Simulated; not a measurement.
Method: DFT PBE, scalar-relativistic, plane waves, PAW. Settings: cutoff 420 eV, Γ-centred meshes spaced at most about 0.3 Å⁻¹, and about 0.25 Å⁻¹ or finer for metals (2π included), Gaussian smearing. Cells run with spin keep no moment; the others have no spin polarisation.

Each guess is relaxed in cell and atoms at zero pressure, on a coarse mesh first where it starts far from rest and then on a converged one. The steps can't lower the symmetry of the start, but it can rise. Energies are static (0 K, no zero-point motion).

Two unrelaxed guesses for Ta2SiO3:

A.

```cif
data_structure
_symmetry_space_group_name_H-M 'P6/mmm'
_symmetry_Int_Tables_number 191
_cell_length_a 5.2636
_cell_length_b 5.2636
_cell_length_c 3.6163
_cell_angle_alpha 90.000
_cell_angle_beta 90.000
_cell_angle_gamma 120.000
_cell_volume 86.77
loop_
_atom_site_label
_atom_site_type_symbol
_atom_site_symmetry_multiplicity
_atom_site_Wyckoff_symbol
_atom_site_fract_x
_atom_site_fract_y
_atom_site_fract_z
_atom_site_occupancy
Ta1 Ta 2 d 0.33333 0.66667 0.50000 1
Si1 Si 1 a 0.00000 0.00000 0.00000 1
O1 O 3 g 0.50000 0.00000 0.50000 1
```

B.

```cif
data_structure
_symmetry_space_group_name_H-M 'R-3m:H'
_symmetry_Int_Tables_number 166
_cell_length_a 4.8196
_cell_length_b 4.8196
_cell_length_c 11.3231
_cell_angle_alpha 90.000
_cell_angle_beta 90.000
_cell_angle_gamma 120.000
_cell_volume 227.78
loop_
_atom_site_label
_atom_site_type_symbol
_atom_site_symmetry_multiplicity
_atom_site_Wyckoff_symbol
_atom_site_fract_x
_atom_site_fract_y
_atom_site_fract_z
_atom_site_occupancy
Ta1 Ta 6 c 0.33333 0.66667 0.29321 1
Si1 Si 3 a 0.00000 0.00000 0.00000 1
O1 O 9 d 0.83333 0.16667 0.16667 1
```

Question: Where do they end, and which end is lower?

Answer: A ends lower, by 113 meV/atom. A: P6/mmm at 14.5 Å³/atom → P6/mmm at 18.0 Å³/atom; B: R-3m at 12.7 Å³/atom → R-3m at 16.4 Å³/atom. Counting O atoms around Si and Ta (those within 1.25 times the shortest such distance or 1.15 times the sum of covalent radii; the shortest distance is added where it is long for a bond), the end of A has Ta 3, Si 12 from 3.6 Å and the end of B has Ta 3, Si 6 from 2.8 Å. End of A. Conventional cell: a = 6.584 Å, c = 2.879 Å. Ta has 3 O at 1.90 Å and 2 Ta at 2.88 Å; Si has 2 Si at 2.88 Å; O has 2 Ta at 1.90 Å. End of B. Conventional cell: a = 4.863 Å, c = 14.400 Å. Ta has 3 O at 1.88 Å, 3 Si at 3.03 Å, 6 Ta at 3.62–3.77 Å and 1 Si at 3.66 Å; Si has 6 O at 2.78 Å, 6 Ta at 3.03 Å and 2 Ta at 3.66 Å; around O lie 2 Ta at 1.88 Å, 4 O at 2.43 Å and 2 Si at 2.78 Å.

Ends held by symmetry can be saddle points. Neither end is the lowest form computed: that has space group P-1 (No. 2) and lies 0.56 eV/atom below the better end. Spin–orbit coupling, which can matter for Ta, is left out. Some types were kept out of the candidates beforehand, so the set may lack a known form.
